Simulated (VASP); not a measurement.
Runs of VASP 6.6.1 on ZnP. Symmetry: Pm-3m, No. 221, cubic system. The conventional cell has a = 3.419 Å, b = 3.419 Å, c = 3.419 Å, α = 90.00°, β = 90.00°, γ = 90.00°. Zn (site symmetry m-3m) is surrounded by 8 P at 2.96 Å. P (site symmetry m-3m) is surrounded by 8 Zn at 2.96 Å. The cell was built by a generator and needn't be a form met in nature.

```csv
level,potentials or basis,pressure (GPa)
TPSS,"VASP PAW PBE potentials, release 64 (Zn, P)",(b)
RPBE,"VASP PAW PBE potentials, release 64 (Zn, P)",-10.1
PW91,"VASP PAW PBE potentials, release 64 (Zn, P)",(a)
revPBE,"VASP PAW PBE potentials, release 64 (Zn, P)",-10.7
SCAN,"VASP PAW PBE potentials, release 64 (Zn, P)",-13.9
BLYP,"VASP PAW PBE potentials, release 64 (Zn, P)",(c)
LDA,"VASP PAW LDA potentials, release 64 (Zn, P)",-16.2
PBEsol,"VASP PAW PBE potentials, release 64 (Zn, P)",-14.8
r2SCAN,"VASP PAW PBE potentials, release 64 (Zn, P)",-13.4
PBE,"VASP PAW PBE potentials, release 64 (Zn, P)",-11.8
AM05,"VASP PAW PBE potentials, release 64 (Zn, P)",(d)
```

Alike in all rows: task band structure; no spin polarisation; cell as given; k mesh 8 × 8 × 8; cutoff (eV) 520; smearing fermi-dirac 0.05 eV.

Q: Estimate the missing entries.

A: (a) -11.6; (b) -13.1; (c) -6.5; (d) -14.9.

Caveats: the PAW data sets were made with another functional, which shifts forces and pressure a little (some runs).

Time and hardware: 11 timed runs behind this (inputs of 2 atoms) took 24 s to 2.3 min of wall time each (median 26 s), on one MPI rank of Intel Xeon Platinum 8488C (Sapphire Rapids). Among them: LDA band structure, 24 s; PBE band structure, 25 s; BLYP band structure, 32 s; TPSS band structure, 2.3 min. This isn't a like-for-like benchmark. The hosts were shared with other jobs, which can slow a run.
